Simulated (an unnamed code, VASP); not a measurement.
# Cross-check of BAsH (zigzag BAs ribbon N=2 H edges) between VASP and the unnamed code

One calculation is typed for both programs; each brings its own data sets. How far apart do they land? Of the first pair: The structure shown is the start of the unnamed-code relaxation below; VASP solves that cell, so the two are compared at the walk's first step.

Calculated with the unnamed code; plane waves, with VASP 6.6.1 beside it; PBE.

## Step 1: The starting structure

The cell holds 6 atoms: 2 H, 2 B and 2 As. Its edges and angles: a = 13.570 Å, b = 7.000 Å, c = 3.395 Å, α = 90.0°, β = 90.0°, γ = 90.0°. Vacuum lies along a and b. The structure's axis is c.

## Step 2: unnamed code: relaxation, PBE

The unnamed code runs on its default PAW (the set named soft_2) files.

The two programs are compared at the cell with which this relaxation starts, whose forces are those of its first step.

input.yaml

```yaml
crystal:
  lattice:
    - [13.57, 0.0, 0.0]
    - [0.0, 7.0, 0.0]
    - [0.0, 0.0, 3.3948195828]
  atoms:
    - { symbol: H, position: [0.257921887, 0.5, 0.0] }
    - { symbol: B, position: [0.342667649, 0.5, 0.0], spin: 0.5 }
    - { symbol: As, position: [0.631540162, 0.5, 0.0], spin: -0.5 }
    - { symbol: H, position: [0.742078113, 0.5, 0.0] }
    - { symbol: As, position: [0.414885777, 0.5, 0.5] }
    - { symbol: B, position: [0.559322034, 0.5, 0.5] }
magnetization:
  spin_polarized: true
kpoints:
  mp_grid: { grid: [1, 1, 24] }
scf:
  occupations: { method: fermi_dirac, width: 0.05 }
hamiltonian:
  xc: pbe
relax:
  cell: { fix: [a, b, alpha, beta, gamma] }
  max_steps: 60
```

The run is started by

```sh
$ dft run input.yaml --threads 8 --pin off --max-ram 16384MiB --backend cpu --events-out ev --progress --plain --runs-dir out
```

Numbers of over 12 decimals in the logs are rounded to 6 here.

Output:

```text
Engine: dft, x86_64-unknown-linux-gnu
Pseudopotentials: kind: paw
Pseudopotential: H, paw, valence charge 1, recommended cutoff 420 eV (normal), H.paw
Pseudopotential: B, paw, valence charge 3, recommended cutoff 420 eV (normal), B.paw
Pseudopotential: As, paw, valence charge 15, recommended cutoff 420 eV (normal), As.paw
Functional definition: PBE
  parameter kappa = 0.804
  parameter beta = 0.066725
  exchange = pbe_x(kappa = kappa, mu = beta*pi^2/3)
  correlation = pbe_c(beta = beta)
Crystal: 6 atoms, lattice volume = 322.474 Å³
Basis set: ecut = 420 eV, 6301 PW (Γ), exchange–correlation on 192×96×48 points (8 copies of the dense FFT grid, shifted against one another)
Bands: 26, of which v1, the nominal top of the filled ones, is band 19 counted from 1 (18 counted from 0)
Symmetry: 4 space group operations
Space group: Pmm2 (ITA 25), of the structure as read, at distance tolerance 6.9e-5 Å
Magnetic group: BNS 25.57 (UNI 155), of the structure as read, at distance tolerance 6.9e-5 Å
k-points: 13 of 24
Non-local potential: H, projectors of the file, l = 0: 2, l = 1: 1
Non-local potential: B, projectors of the file, l = 0: 2, l = 1: 2, l = 2: 1
Non-local potential: As, projectors of the file, l = 0: 2, l = 1: 2, l = 2: 3, l = 3: 1
PAW form: soft (Blöchl's): semilocal exchange-correlation on the pseudo side does not see the compensation charge
PAW one-centre angular grid: H, 110 points (default); XC on 64 Gauss nodes
PAW one-centre angular grid: B, 110 points (default); XC on 64 Gauss nodes
PAW one-centre angular grid: As, 590 points (default); XC on 64 Gauss nodes
Initial density: superposition of atomic densities (neutral atoms: chi_scale 0, normalization atom)
Starting moments: Σ|m| = 1 μB on 2 of 6 sites
Starting magnetic order: compensated ferrimagnet; no operation exchanges its spin sublattices
Initial wavefunctions: pseudopotential atomic-orbital guess
Functional: x = pbe(κ = 0.804, μ = 0.219515), c = pbe(β = 0.066725)
SCF iter   1: F=—  HF=-10055.882841 eV  |F-HF|=—  |Δ(HF+E_count)|=         —  Δρ=2.36e-2 (↑2.17e-2 ↓2.36e-2)  dr2=8.21e0  dr2_m=3.21e-1  M=0.039 μB ∫|m|=0.443 μB  β_m=0.30  ethr=3.10e-3  ⟨swp⟩=7.6  Hψ=3462  notcnv=0  defer=5
preconditioner: auto → Resta (q_TF=auto, 1.910 Å⁻¹)  ε∞=1.7  [insulator: Δε(μ)=0.138 eV  Ē_g=10.657 eV  σ=0.050 eV  W_gap=0.60  n_scr=34 (ndim 8)  ℏωp=8.8 eV  f_vac=0.616  D(μ)=0.72/eV (n_scr^D=2)  ε∞_Penn≈1.7  vacuum switching on, ρ_ref=8.2e-3 e/Å³]
spin=Collinear: Resta preconditioning applied to the charge; magnetization (m = ρ↑ − ρ↓) channel mixes plain (no charge-response kernel on spin).
SCF iter   2: F=—  HF=-10054.425209 eV  |F-HF|=—  |Δ(HF+E_count)|=    1.46e0  Δρ=1.41e-2 (↑1.41e-2 ↓1.40e-2)  dr2=2.08e0  dr2_m=1.75e-1  M=0.000 μB ∫|m|=0.176 μB  β_m=0.30  ethr=3.10e-3  ⟨swp⟩=3.1  Hψ=1303  notcnv=0  defer=58
SCF iter   3: F=—  HF=-10054.037176 eV  |F-HF|=—  |Δ(HF+E_count)|=   3.88e-1  Δρ=9.86e-3 (↑9.35e-3 ↓9.86e-3)  dr2=7.24e-1  dr2_m=8.73e-2  M=0.000 μB ∫|m|=0.157 μB  β_m=0.30  ethr=3.10e-3  ⟨swp⟩=2.9  Hψ=937  notcnv=0  defer=59
SCF iter   4: F=—  HF=-10053.833484 eV  |F-HF|=—  |Δ(HF+E_count)|=   2.04e-1  Δρ=4.55e-3 (↑4.32e-3 ↓4.55e-3)  dr2=6.54e-2  dr2_m=4.38e-2  M=0.000 μB ∫|m|=0.132 μB  β_m=0.30  ethr=1.90e-3  ⟨swp⟩=3.4  Hψ=1144  notcnv=0  defer=59
SCF iter   5: F=—  HF=-10053.829309 eV  |F-HF|=—  |Δ(HF+E_count)|=   4.18e-3  Δρ=2.94e-3 (↑2.94e-3 ↓2.76e-3)  dr2=6.91e-3  dr2_m=2.22e-2  M=0.000 μB ∫|m|=0.109 μB  β_m=0.30  ethr=1.72e-4  ⟨swp⟩=2.7  Hψ=1053  notcnv=0  defer=59
SCF iter   6: F=—  HF=-10053.833830 eV  |F-HF|=—  |Δ(HF+E_count)|=   4.52e-3  Δρ=2.02e-3 (↑2.02e-3 ↓1.95e-3)  dr2=1.09e-3  dr2_m=1.13e-2  M=0.000 μB ∫|m|=0.091 μB  β_m=0.30  ethr=1.82e-5  ⟨swp⟩=2.3  Hψ=883  notcnv=0  defer=59
SCF iter   7: F=—  HF=-10053.836663 eV  |F-HF|=—  |Δ(HF+E_count)|=   2.83e-3  Δρ=1.45e-3 (↑1.37e-3 ↓1.45e-3)  dr2=4.41e-4  dr2_m=5.84e-3  M=0.000 μB ∫|m|=0.077 μB  β_m=0.30  ethr=2.87e-6  ⟨swp⟩=2.0  Hψ=996  notcnv=0  defer=59
Mixer restart at iter 7: flushing history
spin-set hold released at iteration 7 (site moments contracting): the magnetisation degrees of freedom join the quasi-Newton model from the next iteration; the mixer history was flushed
SCF iter   8: F=—  HF=-10053.837974 eV  |F-HF|=—  |Δ(HF+E_count)|=   1.31e-3  Δρ=1.02e-3 (↑1.02e-3 ↓1.02e-3)  dr2=1.11e-5  dr2_m=3.07e-3  M=0.000 μB ∫|m|=0.064 μB  β_m=0.65  ethr=1.16e-6  ⟨swp⟩=2.0  Hψ=885  notcnv=0  defer=59
SCF iter   9: F=—  HF=-10053.840720 eV  |F-HF|=—  |Δ(HF+E_count)|=   2.75e-3  Δρ=3.29e-4 (↑1.21e-4 ↓3.29e-4)  dr2=2.72e-3  dr2_m=7.89e-5  M=0.000 μB ∫|m|=0.026 μB  β_m=0.50  ethr=2.93e-8  ⟨swp⟩=3.8  Hψ=1534  notcnv=0  defer=59
[...]
preconditioner: auto → Resta (q_TF=auto, 1.910 Å⁻¹)  ε∞=1.8  [insulator: Δε(μ)=1.225 eV  Ē_g=9.944 eV  σ=0.050 eV  W_gap=1.00  n_scr=34 (ndim 8)  ℏωp=8.8 eV  f_vac=0.661  D(μ)=0.00/eV (n_scr^D=0)  ε∞_Penn≈1.8  vacuum switching on, ρ_ref=7.2e-3 e/Å³]
spin=Collinear: Resta preconditioning applied to the charge; magnetization (m = ρ↑ − ρ↓) channel mixes plain (no charge-response kernel on spin).
[...]
eigensolver tolerance schedule: the retry pair's looser diagonalisation over-reported the residual by 11542.23 of it (diagonalisation noise at 1.29 of the residual, at the tolerance the schedule requests for it); recorded, not acted on — ethr = c·dr2/N_el stays at c = 1.0e-1
preconditioner: auto → Resta (q_TF=auto, 1.910 Å⁻¹)  ε∞=1.8  [insulator: Δε(μ)=1.231 eV  Ē_g=9.944 eV  σ=0.050 eV  W_gap=1.00  n_scr=34 (ndim 8)  ℏωp=8.8 eV  f_vac=0.662  D(μ)=0.00/eV (n_scr^D=0)  ε∞_Penn≈1.8  vacuum switching on, ρ_ref=7.2e-3 e/Å³]
spin=Collinear: Resta preconditioning applied to the charge; magnetization (m = ρ↑ − ρ↓) channel mixes plain (no charge-response kernel on spin).
SCF iter   2: F=—  HF=-10053.903213 eV  |F-HF|=—  |Δ(HF+E_count)|=   2.15e-5  Δρ=2.21e-6 (↑2.21e-6 ↓2.21e-6)  dr2=1.92e-9  dr2_m=2.58e-11  M=0.000 μB ∫|m|=0.000 μB  β_m=0.42  ethr=1.31e-11  ⟨swp⟩=3.4  Hψ=1628  notcnv=0
SCF iter   3: F=—  HF=-10053.903230 eV  |F-HF|=—  |Δ(HF+E_count)|=   1.69e-5  Δρ=1.20e-6 (↑1.20e-6 ↓1.20e-6)  dr2=5.84e-10  dr2_m=1.07e-11  M=0.000 μB ∫|m|=0.000 μB  β_m=0.59  ethr=5.05e-12  ⟨swp⟩=2.7  Hψ=935  notcnv=0
SCF iter   4: F=—  HF=-10053.903238 eV  |F-HF|=—  |Δ(HF+E_count)|=   7.82e-6  Δρ=1.48e-7 (↑1.48e-7 ↓1.43e-7)  dr2=1.20e-10  dr2_m=1.14e-12  M=0.000 μB ∫|m|=0.000 μB  β_m=0.56  ethr=1.54e-12  ⟨swp⟩=3.2  Hψ=1046  notcnv=0
iter 5 met the thresholds in force, and the SCF goes on: an eigenvalue changes by 0.053 meV, over its tolerance of 0.051 meV (output.eigenvalues, Limitations)
SCF iter   5: F=-10053.903238 eV  HF=-10053.903238 eV  |F-HF|=4.73e-11  |Δ(HF+E_count)|=   3.19e-7  Δρ=3.14e-8 (↑2.87e-8 ↓3.14e-8)  dr2=2.10e-11  dr2_m=4.05e-13  M=0.000 μB ∫|m|=0.000 μB  β_m=0.57  ethr=1.00e-12  ⟨swp⟩=5.2  Hψ=2054  notcnv=0
SCF iter   6: F=-10053.903238 eV  HF=-10053.903238 eV  |F-HF|=1.12e-9  |Δ(HF+E_count)|=   1.08e-9  Δρ=1.64e-8 (↑1.64e-8 ↓1.56e-8)  dr2=1.95e-12  dr2_m=1.44e-13  M=0.000 μB ∫|m|=0.000 μB  ethr=1.00e-12  ⟨swp⟩=2.8  Hψ=1979  notcnv=0
the starting moments were not kept: the SCF closed with an absolute magnetisation of 1.1e-6 μB, where they sum to 1 μB in size (2 sites). That is at most 0.1 of that sum. Measured as dr2_m measures the in/out step, that magnetisation stands 9.4e-14 eV from none, at or under the dr2_threshold of 6.0e-11 eV: it is no larger than a step whose dr2_m would equal this threshold.
SCF 5 converged in 6 iterations: F = -10053.903238 eV  dr2 = 1.95e-12
relax step   5: F+E_penalty+E_count = -10053.90323831 eV  Δ(F+E_penalty+E_count) = -8.369e-6 eV  max|allowed force component| = 2.416e-3 eV/Å  Δτ_max = 0.0000 Å  P = +0.094 GPa  Ω = 322.528 Å³  fix = [a, b, alpha, beta, gamma]  reactions: a -0.005, b +0.286 GPa  stress off target by 1.80e-3 GPa on what of the cell is left free  SCF on the basis re-selected at this cell (its energy is not comparable with the rows above)  (6 SCF iters)
basis re-selected at this cell: Δ(F+E_penalty+E_count) = -8.369e-6 eV, ΔP = -0.001 GPa vs the last step (what re-selecting the basis moved, of the pressure what is left beyond the Pulay correction that the steps carried, after the strain that the cell walked since its last selection, with what the two solves' SCF thresholds leave and, on support functions, any second-order correction that the steps lacked; it is no m [...]
SCF converged after 6 iterations
an eigenvalue changed by more than its tolerance at an iteration that met the thresholds in force, so the SCF went on 1 time: the last check found none over its tolerance
Magnetization: 0.0000 μB (19.0000 up, 19.0000 down)
Absolute magnetization: 0.0000 μB (∫|ρ↑−ρ↓|, with the PAW one-centre terms)
Spin contamination: 0.0000 ħ² per cell (⟨S²⟩ above its minimum at these occupations)
Per-site moments (μB) at R_I (Å): [(-1.019793662041423e-8, 0.492644), (4.9592640678526136e-8, 0.492644), (-1.787626810551451e-8, 0.619714), (3.495014498524451e-9, 0.619714), (-9.446874351884342e-8, 0.803412), (1.0959221769892642e-7, 0.794269)]
Free energy (F): -10053.903238 eV
Harris-Foulkes:  -10053.903238 eV  (|F-HF|=1.12e-9)
Internal energy: -10053.903236 eV  (E = F + TS)
E sigma→0 (E₀):  -10053.903237 eV
Entropy (-TS):   -0.000002 eV (-0.000 meV/atom)
Fermi energy:    -1.464729 eV
--- Per-component energies (eV) ---
  E_band       = -886.519224
  E_kinetic    = 324.777646
  E_local      = -11063.115832  (includes V_loc(G=0)·N_el)
  E_nonlocal   = -1311.640997
  E_hartree    = 5481.508731
  E_xc         = -236.522943
  E_vxc        = -252.410862  (∫ρ·V_xc dr)
  E_paw        = -3831.515351  (= ΣΔE_a)
  E_vpaw       = 452.855743  (= ΣTr[D̂ρ^β])
  E_aug_tail   = -0.002454  (compensation charges beyond the density's cutoff)
  E_ewald      = 582.607963
  E_smearing   = -0.000002  (= −TS)
  E_closure    = -0.000000  (closes the sum)
  Σ components = -10053.903238   (vs F -10053.903238, Δ=0.00e0)
--- Forces (eV/Å), atoms counted from 1 ---
  atom   1  H      0.00085001     0.00000000     0.00000000
  atom   2  B     -0.00002823     0.00000000    -0.00000000
  atom   3  As     0.00111408     0.00000000     0.00000000
  atom   4  H      0.00055911     0.00000000     0.00000000
  atom   5  As    -0.00241580     0.00000000    -0.00000000
  atom   6  B     -0.00007940     0.00000000    -0.00000000
  max |Σ_I F_I| component: 2.34e-7 eV/Å
--- Stress (GPa, compression-positive) ---
       -0.004828       0.000000      -0.000000
        0.000000       0.285538      -0.000000
       -0.000000      -0.000000       0.001804
  P = ⅓ Tr σ = 0.0942 GPa (0.942 kbar)
--- Relaxed structure (4 steps of the walk, 4 accepted, 1 SCFs on fresh bases) ---
  F+E_penalty+E_count = -10053.90323831 eV   max|allowed force component| = 2.416e-3 eV/Å   (the final SCF, on the basis selected at the relaxed cell)
  cell:  # Å, volume = 322.5277 Å³
    - [13.57, 0, 0]
    - [0, 7.0, 0]
    - [0, 0, 3.395386]
  atoms:
    - { symbol: H, position: [0.257620, 0.5, 0] }
    - { symbol: B, position: [0.345629, 0.5, -6.572128790281967e-19] }
    - { symbol: As, position: [0.628477, 0.5, 6.79680850112526e-19] }
    - { symbol: H, position: [0.739187, 0.5, 6.414679550484429e-19] }
    - { symbol: As, position: [0.415975, 0.5, 0.5] }
    - { symbol: B, position: [0.561527, 0.5, 0.5] }
```

Wall time 12 s (8 threads of Intel Xeon 6975P-C (Granite Rapids), shared host); peak memory 0.86 GiB.

The column dr2 measures how far the density is from self-consistency, as an energy; F and HF (Harris–Foulkes) agree once it is small.

(Part 1 of 2 ends here.)

[Lines on the potential files, build, host, timing and source positions are cut from VASP's logs without a mark.]

[Logs are printed without paths, hosts, clocks, repeated set-up lines and the standing remarks that a program may print on its own settings, such as how far it seeks lower states.]

[Hosts, paths, dates, database ids (printed as entryN), source tags and the programs' standing remarks are cut or masked in the printed files.]

[VASP runs that did not converge can be left out without a line of their own.]
